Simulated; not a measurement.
What does the program print for the nuclei with this input?

The cell is a structure deposited in the COD, ions relaxed with PBE at fixed cell.

```yaml
crystal:
  lattice:
    - [2.771500257, 1.6001264194, 5.21]
    - [-2.771500257, 1.6001264194, 5.21]
    - [0.0, -3.2002528388, 5.21]
  atoms:
    - { symbol: Li, position: [0.6511961799, 0.6511961799, 0.6511961799] }
    - { symbol: Li, position: [0.3488038201, 0.3488038201, 0.3488038201] }
    - { symbol: Li, position: [0.898657453, 0.5088846399, 0.2290315734] }
    - { symbol: Li, position: [0.5088846399, 0.2290315734, 0.898657453] }
    - { symbol: Li, position: [0.2290315734, 0.898657453, 0.5088846399] }
    - { symbol: Li, position: [0.101342547, 0.4911153601, 0.7709684266] }
    - { symbol: Li, position: [0.4911153601, 0.7709684266, 0.101342547] }
    - { symbol: Li, position: [0.7709684266, 0.101342547, 0.4911153601] }
    - { symbol: Pb, position: [0.0, 0.0, 0.0] }
    - { symbol: O, position: [0.2426497378, 0.6026457834, 0.9016940812] }
    - { symbol: O, position: [0.6026457834, 0.9016940812, 0.2426497378] }
    - { symbol: O, position: [0.9016940812, 0.2426497378, 0.6026457834] }
    - { symbol: O, position: [0.7573502622, 0.3973542166, 0.0983059188] }
    - { symbol: O, position: [0.3973542166, 0.0983059188, 0.7573502622] }
    - { symbol: O, position: [0.0983059188, 0.7573502622, 0.3973542166] }
kpoints:
  mp_grid: { grid: [5, 5, 5] }
scf:
  occupations: { method: fermi_dirac, width: 0.02 }
hamiltonian:
  xc: r2scan
  pseudopotentials: { kind: paw }
output:
  forces: true
  stress: true
  populations: true
  efg:
    quadrupole_moments_barn: { Li: -0.0401, O: -0.02558 }
    contact_densities: true
```

```sh
dft run input.yaml --threads 1 --pin off --max-ram 2560MiB --backend cpu --events-out ev --progress --plain --runs-dir out
```

Of the output, the block on the nuclei alone is shown; the set-up, the SCF iterations, energies, forces and stress are cut. One atom of each set with nearly equal values is shown.

```
--- PAW observables at the nuclei: V_zz in 10²¹ V/m², potentials from the cell's mean, atoms counted from 1 ---
  atom   1  Li V_zz =    +0.069382   η = 0.0000   by run symmetry: allowed   C_q = -0.0673 MHz
            electrostatic potential = -169.447215 V   contact ρ = 93.987589 e/Å³
  atom   3  Li V_zz =    -0.099852   η = 0.8146   by run symmetry: allowed   C_q = +0.0968 MHz
            electrostatic potential = -170.435565 V   contact ρ = 94.303458 e/Å³
  atom   9  Pb V_zz =    -3.899605   η = 0.0000   by run symmetry: allowed
            electrostatic potential = -17475.009554 V   contact ρ = 16524328.998701 e/Å³
  atom  10  O  V_zz =    +6.747638   η = 0.1094   by run symmetry: allowed   C_q = -4.1736 MHz
            electrostatic potential = -621.842350 V   contact ρ = 2151.605945 e/Å³
```

The run took 24 s of wall time (24 s of CPU time) and 0.94 GiB at its peak, on 1 thread of Intel Xeon Platinum 8488C (Sapphire Rapids) (x86_64; 2 cores open to the job, memory cap 2.5 GiB, no GPU), a shared host with a load of 0.3 a core.

Spin–orbit coupling is left out, which by the program's warning shifts gradients at and beside heavy atoms such as Pb by some per cent, and by up to a factor of two. With these PAW files V_zz is typically within 2 to 3 % of all-electron values, but misses above 10 % occur on Li.
